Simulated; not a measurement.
Level of theory: DFT PBE, scalar-relativistic, plane waves, PAW. All cells share a 420 eV cutoff and Γ-centred k meshes spaced at most about 0.3 Å⁻¹ (about 0.25 or finer for metals, 2π included). No spin polarisation.

All energies are static (0 K, no zero-point motion).

Compare these two cells of In2GaAs3, each relaxed at this level.

A.

```xyz
6
Lattice="-2.1316 2.1316 9.1019 2.1316 -2.1316 9.1019 2.1316 2.1316 -9.1019" Properties=species:S:1:pos:R:3 pbc="T T T"
In    0.0000    0.0000    6.1367
In    0.0000    0.0000   12.0671
Ga    0.0000    0.0000    0.0000
As    2.1316    0.0000    4.5510
As    0.0000    2.1316    1.3687
As    0.0000    2.1316    7.7332
```

B.

```xyz
12
Lattice="6.3875 -3.6889 0.0000 6.3875 3.6889 0.0000 0.0000 0.0000 6.9966" Properties=species:S:1:pos:R:3 pbc="T T T"
In    4.2937   -1.2471    3.4942
In    8.4814    1.2471    6.9925
In    8.4814   -1.2471    3.4942
In    4.2937    1.2471    6.9925
Ga    6.3875    2.5023    3.5051
Ga    6.3875   -2.5023    0.0068
As    6.3875    2.5843    0.9904
As    4.3666   -1.2968    0.8173
As    8.4085    1.2968    4.3156
As    6.3875   -2.5843    4.4887
As    8.4085   -1.2968    0.8173
As    4.3666    1.2968    4.3156
```

Question: Which form is favoured at zero pressure, and by what margin per atom?

Answer: They are level within the accuracy (3 meV/atom apart, with B the lower in these runs). A has In and Ga ordered on zinc blende sites, space group I-4m2 (No. 119), 27.6 Å³/atom and no gap on its mesh; B has In and Ga ordered on wurtzite sites, space group Cmc2_1 (No. 36), 27.5 Å³/atom and no gap. In A, around In lie 4 As at 2.66 Å; Ga is surrounded by 4 As at 2.53 Å; As on a site of symmetry -4m2 is surrounded by 4 In at 2.66 Å; 1 more site not described. In B, around In lie 4 As at 2.67–2.68 Å; around Ga lie 4 As at 2.49–2.52 Å; As on a site of symmetry m is surrounded by 2 Ga at 2.49–2.52 Å and 2 In at 2.68 Å; 1 more site not described. Origin: A, reached from a Materials Project cell, among other starts; B, invented.

The k mesh leaves some 4 meV/atom of noise in the energy of each metallic cell. The zero gap of I-4m2, Cmc2_1 may come from the functional, which often closes small gaps. Cells relaxed within their symmetry can be saddle points.
